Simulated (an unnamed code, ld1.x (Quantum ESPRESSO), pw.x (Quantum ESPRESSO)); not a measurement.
## From atom to crystal: TM potential for P (Z = 15)

phosphorus, norm-conserving Troullier–Martins (Kleinman–Bylander form), made with ld1.x (Quantum ESPRESSO) 7.5 (PBE, scalar-relativistic). Core [Ne], reference 3s2 3p2.75 (charge +0.25). Waves: 3s (bound): rc 1.25 bohr; 3p (bound): rc 1.60 bohr; 3d channel at -0.1 Ry: rc 1.65 bohr. Local part: all-electron potential smoothed inside 1.00 bohr (lloc = -1). Core correction: a·sin(br)/r model core, default radius (core density twice the valence density).

Atomic tests: cutoffs needed: 40 Ry and 100 Ry (the cutoffs (Ry, on a coarse ladder) from which the occupation-weighted sum of valence levels, in a spherical-Bessel basis at the reference potential, stays within 10 and 1 mRy of its value at 400 Ry); ghost test: no extra level below or beside the all-electron valence levels (s, p, d, f tested) (spherical-Bessel basis up to 400 Ry, 20 bohr box); largest excitation error: +600 meV (all-electron minus pseudo) for 3s1 3p0, out of 7 test configurations.

Crystal test: bcc P in pw.x 7.5, no spin, 15³ k-points, Fermi–Dirac smearing 0.01 Ry, cutoffs 120/480 Ry. The reference is all-electron LAPW (unnamed code) with the same functional, mesh and smearing; V0 and B0 come from Birch–Murnaghan fits to the pressures at five volumes. Errors are pseudo minus all-electron; Δ is the rms difference of the E(V) curves that follow from these fits, minima aligned, over ±6 % about the mean V0. Mesh and smearing are coarse, so the numbers serve the comparison and aren't converged zero-temperature values; the lattice is a test structure that the element need not adopt.

| V (Å³/atom) | P all-electron (GPa) | P pseudo (GPa) |
| --- | --- | --- |
| 13.593 | 4.70 | 3.19 |
| 13.950 | 1.90 | 0.45 |
| 14.308 | -0.58 | -1.96 |
| 14.666 | -2.78 | -4.11 |
| 15.023 | -4.74 | -6.02 |

All-electron: a0 = 3.052 Å (V0 = 14.22 Å³/atom), B0 = 95.6 GPa.

Pseudopotential: mean pressure error (GPa): -1.39; a0 (Å): 3.038; a0 error (%): -0.49; B0 error (%): +2.9; Δ (meV/atom): 4.4. The logarithmic derivative shows an extra or strongly shifted pseudo pole above the reference energy (s near -0.00 Ry).

Question: At the middle volume, how do free energy and pressure move when the wave cutoff is lowered (ecutrho kept at four times it)?

Answer:

| cutoff (Ry) | shift of F (meV/atom) | shift of P (GPa) |
| --- | --- | --- |
| 54 | +52.7 | -0.87 |
| 72 | +36.2 | -0.43 |
| 96 | +4.8 | -0.38 |

Input at the middle volume:

```
&control
  calculation='scf', prefix='x', pseudo_dir='./', outdir='./tmp', tstress=.true., disk_io='none'
/
&system
  ibrav=0, nat=1, ntyp=1, ecutwfc=120, ecutrho=480, nbnd=9,
  occupations='smearing', smearing='fd', degauss=0.01
/
&electrons
  conv_thr=1e-09, mixing_beta=0.4, electron_maxstep=70
/
ATOMIC_SPECIES
P 1.0 P.UPF
CELL_PARAMETERS angstrom
  -1.52934798 1.52934798 1.52934798
  1.52934798 -1.52934798 1.52934798
  1.52934798 1.52934798 -1.52934798
ATOMIC_POSITIONS crystal
P 0.0000 0.0000 0.0000
K_POINTS automatic
15 15 15 0 0 0
```

```bash
pw.x < P.scf.in > P.scf.out
```

Lines of the output:

```
Message from routine setup:
     using ibrav=0 with symmetry is DISCOURAGED, use correct ibrav instead
     lattice parameter (alat)  =       5.0057  a.u.
     unit-cell volume          =      96.5552 (a.u.)^3
     number of electrons       =         5.00
     number of Kohn-Sham states=            9
     kinetic-energy cutoff     =     120.0000  Ry
     charge density cutoff     =     480.0000  Ry
     scf convergence threshold =      1.0E-09
     Exchange-correlation= PBE
     number of k points=   120  Fermi-Dirac smearing, width (Ry)=  0.0100
     iteration #  1     ecut=   120.00 Ry     beta= 0.40
     total energy              =     -15.51536503 Ry
     estimated scf accuracy    <       0.00662485 Ry
     iteration #  2     ecut=   120.00 Ry     beta= 0.40
     total energy              =     -15.51507788 Ry
     estimated scf accuracy    <       0.00167154 Ry
     iteration #  3     ecut=   120.00 Ry     beta= 0.40
     total energy              =     -15.51523386 Ry
     estimated scf accuracy    <       0.00003344 Ry
     iteration #  4     ecut=   120.00 Ry     beta= 0.40
     total energy              =     -15.51523769 Ry
     estimated scf accuracy    <       0.00000059 Ry
     iteration #  5     ecut=   120.00 Ry     beta= 0.40
     total energy              =     -15.51523783 Ry
     estimated scf accuracy    <          9.6E-09 Ry
     iteration #  6     ecut=   120.00 Ry     beta= 0.40
     the Fermi energy is    11.2146 ev
!    total energy              =     -15.51523783 Ry
     estimated scf accuracy    <          5.0E-10 Ry
     smearing contrib. (-TS)   =      -0.00216856 Ry
     The total energy is F=E-TS. E is the sum of the following terms:
     one-electron contribution =       5.95066185 Ry
     hartree contribution      =       0.21169207 Ry
     xc contribution           =      -5.93506004 Ry
     ewald contribution        =     -15.74036315 Ry
     convergence has been achieved in   6 iterations
          total   stress  (Ry/bohr**3)                   (kbar)     P=      -19.56
     Message from routine punch:
     Nothing written, as per user request (disk_io='none')
```

The run at the middle volume (120 k-points, 6 iterations) took about 26 s on one core of a shared host (Neoverse-V1, 32 threads, 247 GiB, load 33).
